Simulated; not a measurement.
Input

```yaml
crystal:
  lattice:
    - [14.0, 0.0, 0.0]
    - [0.0, 14.4, 0.0]
    - [0.0, 0.0, 14.8]
  atoms:
    - { symbol: Mn, position: [0.5, 0.5, 0.5], spin: 7.0 }
  symmetry: { detect: false, time_reversal: true }
hamiltonian:
  xc: pbe
  pseudopotentials:
    kind: paw
    paw:
      Mn: "pseudopotentials/Mn.paw"
basis:
  ecutwfc: 420
  fft_grid_basis: typed
kpoints:
  mp_grid: { grid: [1, 1, 1], shift: [0, 0, 0] }
magnetization:
  spin_polarized: true
scf:
  occupations: { method: fermi_dirac, width: 0.01 }
```

and its output:

```
Warning: where an SCF of this run starts from atoms to list the orders of its open shells, Mn (site 0, from 0) starts with 5.00 μB on its 3d shell, in the place of the 7.00 μB that the deck gives it: its open shells can hold no more by Hund's first rule. To start from spheres of the given moment, type scf.initial_density.shell_occupations: []
Engine: dft, aarch64-unknown-linux-gnu
Pseudopotentials: kind: paw
Pseudopotential: Mn, paw, valence charge 15, recommended cutoff 420 eV (normal) 
Functional definition: PBE
  parameter kappa = 0.804
  parameter beta = 0.06672455060314922
  exchange = pbe_x(kappa = kappa, mu = beta*pi^2/3)
  correlation = pbe_c(beta = beta)
Crystal: 1 atoms, lattice volume = 2983.680 Å³
Basis set: ecut = 420 eV, 58327 PW (Γ)
Bands: 15, of which v1, the nominal top of the filled ones, is band 8 counted from 1 (7 counted from 0)
Symmetry: 1 space group operations
k-points: 1
Non-local potential: Mn, projectors of the file, l = 0: 3, l = 1: 2, l = 2: 3, l = 3: 1
PAW form: soft (Blöchl's): semilocal exchange-correlation on the pseudo side does not see the compensation charge
PAW one-centre angular grid: Mn, 590 points (default); XC on 64 Gauss nodes
Initial density: superposition of atomic densities (neutral atoms: chi_scale 0, normalization atom)
Starting moments: Σ|m| = 7 μB on 1 of 1 site
Initial wavefunctions: pseudopotential atomic-orbital guess
Functional: x = pbe(κ = 0.804, μ = 0.2195149727645171), c = pbe(β = 0.06672455060314922)
iter 1 solved again at ethr=8.09e-4 eV; its pass at ethr=3.10e-3 eV (dr2=1.21e-1 eV) is discarded
SCF iter   1: F=—  HF=-3895.018426 eV  |F-HF|=—  |Δ(HF+E_count)|=         —  Δρ=2.64e-3 (↑2.64e-3 ↓3.42e-4)  dr2=1.25e-1  dr2_m=5.84e-2  M=5.000 μB ∫|m|=5.083 μB  β_m=0.30  ethr=8.09e-4  ⟨swp⟩=1.0  Hψ=279  notcnv=0
Mixer restart at iter 1: flushing history
spin=Collinear: Resta preconditioning applied to the charge; magnetization (m = ρ↑ − ρ↓) channel mixes plain (no charge-response kernel on spin).
SCF iter   2: F=—  HF=-3894.956726 eV  |F-HF|=—  |Δ(HF+E_count)|=   6.17e-2  Δρ=9.59e-4 (↑9.59e-4 ↓4.01e-4)  dr2=1.01e-2  dr2_m=1.20e-2  M=5.000 μB ∫|m|=5.082 μB  β_m=0.38  ethr=8.09e-4  ⟨swp⟩=3.5  Hψ=65  notcnv=0
SCF iter   3: F=—  HF=-3894.955190 eV  |F-HF|=—  |Δ(HF+E_count)|=   1.54e-3  Δρ=2.73e-4 (↑2.73e-4 ↓2.48e-4)  dr2=4.67e-4  dr2_m=1.73e-3  M=5.000 μB ∫|m|=5.085 μB  β_m=0.60  ethr=6.77e-5  ⟨swp⟩=3.5  Hψ=74  notcnv=0  defer=1
SCF iter   4: F=—  HF=-3894.956445 eV  |F-HF|=—  |Δ(HF+E_count)|=   1.26e-3  Δρ=6.15e-6 (↑4.28e-6 ↓6.15e-6)  dr2=9.07e-7  dr2_m=6.33e-7  M=5.000 μB ∫|m|=5.089 μB  β_m=0.65  ethr=3.12e-6  ⟨swp⟩=4.5  Hψ=73  notcnv=0  defer=1
SCF iter   5: F=—  HF=-3894.956449 eV  |F-HF|=—  |Δ(HF+E_count)|=   3.61e-6  Δρ=2.53e-6 (↑2.53e-6 ↓1.93e-6)  dr2=1.76e-7  dr2_m=9.58e-8  M=5.000 μB ∫|m|=5.089 μB  β_m=0.82  ethr=6.05e-9  ⟨swp⟩=2.5  Hψ=46  notcnv=0  defer=1
iter 6 met the thresholds in force, and the SCF goes on: an eigenvalue changes by 0.17 meV, over its tolerance of 0.06 meV (output.eigenvalues, Limitations)
SCF iter   6: F=-3894.956449 eV  HF=-3894.956449 eV  |F-HF|=9.51e-10  |Δ(HF+E_count)|=   4.73e-7  Δρ=3.47e-7 (↑3.47e-7 ↓2.01e-7)  dr2=6.43e-9  dr2_m=1.28e-9  M=5.000 μB ∫|m|=5.090 μB  β_m=0.79  ethr=6.67e-10  ⟨swp⟩=1.0  Hψ=78  notcnv=0
SCF iter   7: F=-3894.956449 eV  HF=-3894.956449 eV  |F-HF|=7.49e-10  |Δ(HF+E_count)|=   2.37e-9  Δρ=1.21e-7 (↑1.21e-7 ↓9.20e-8)  dr2=1.69e-9  dr2_m=1.50e-10  M=5.000 μB ∫|m|=5.090 μB  ethr=4.29e-11  ⟨swp⟩=1.0  Hψ=78  notcnv=0
SCF 1 converged in 7 iterations: F = -3894.956449 eV  dr2 = 1.69e-9
iteration 7: the least curvature of the free energy that was read at this close is 0.232 (0.429 in the run's own bands): not negative
SCF converged after 7 iterations
an eigenvalue changed by more than its tolerance at an iteration that met the thresholds in force, so the SCF went on 1 time: the last check found none over its tolerance
Magnetization: 5.0000 μB (10.0000 up, 5.0000 down)
Absolute magnetization: 5.0896 μB (∫|ρ↑−ρ↓|, with the PAW one-centre terms)
Spin contamination: 0.0121 ħ² per cell (⟨S²⟩ above its minimum at these occupations)
Per-site moments (μB) at R_I (Å): [(5.000066842144623, 5.775)]
Free energy (F): -3894.956449 eV
Harris-Foulkes:  -3894.956449 eV  (|F-HF|=7.49e-10)
Internal energy: -3894.956449 eV  (E = F + TS)
E sigma→0 (E₀):  -3894.956449 eV
Fermi energy:    -4.014315 eV
--- Per-component energies (eV) ---
  E_band       = -539.804962
  E_kinetic    = 288.276289
  E_local      = -4772.586033  (includes V_loc(G=0)·N_el)
  E_nonlocal   = 253.733038
  E_hartree    = 2065.807107
  E_xc         = -106.043704
  E_vxc        = -135.095590  (∫ρ·V_xc dr)
  E_paw        = -1305.123333  (= ΣΔE_a)
  E_vpaw       = -305.747669  (= ΣTr[D̂ρ^β])
  E_aug_tail   = -0.000010  (compensation charges beyond the density's cutoff)
  E_ewald      = -319.019804
  E_smearing   = -0.000000  (= −TS)
  E_closure    = -0.000000  (closes the sum)
  Σ components = -3894.956449   (vs F -3894.956449, Δ=0.00e0)
--- Band table (eV) ---
  k-point 0 ↑: bands = ["-87.2377", "-55.9469", "-55.9469", "-55.9469", "-8.0346", "-8.0346", "-8.0346", "-8.0345", "-8.0345", "-5.3941", "-1.4320", "-1.4315", "-1.4308", "-0.0834", "0.6071"]
  k-point 0 ↓: bands = ["-82.0976", "-50.9042", "-50.9042", "-50.9042", "-4.3499", "-3.6627", "-3.6627", "-3.6627", "-3.6627", "-3.6627", "-1.0513", "-1.0500", "-1.0484", "-0.1182", "0.5417"]
```

Command:

```sh
dft run input.yaml --threads 4 --pin off --max-ram 8192MiB --backend cpu --events-out ev --progress --plain --runs-dir out
```

On 4 threads of Arm Neoverse V2 (shared host) this took about 9.1 s of wall time and 34 s of CPU time, with 1.6 GiB at the peak.
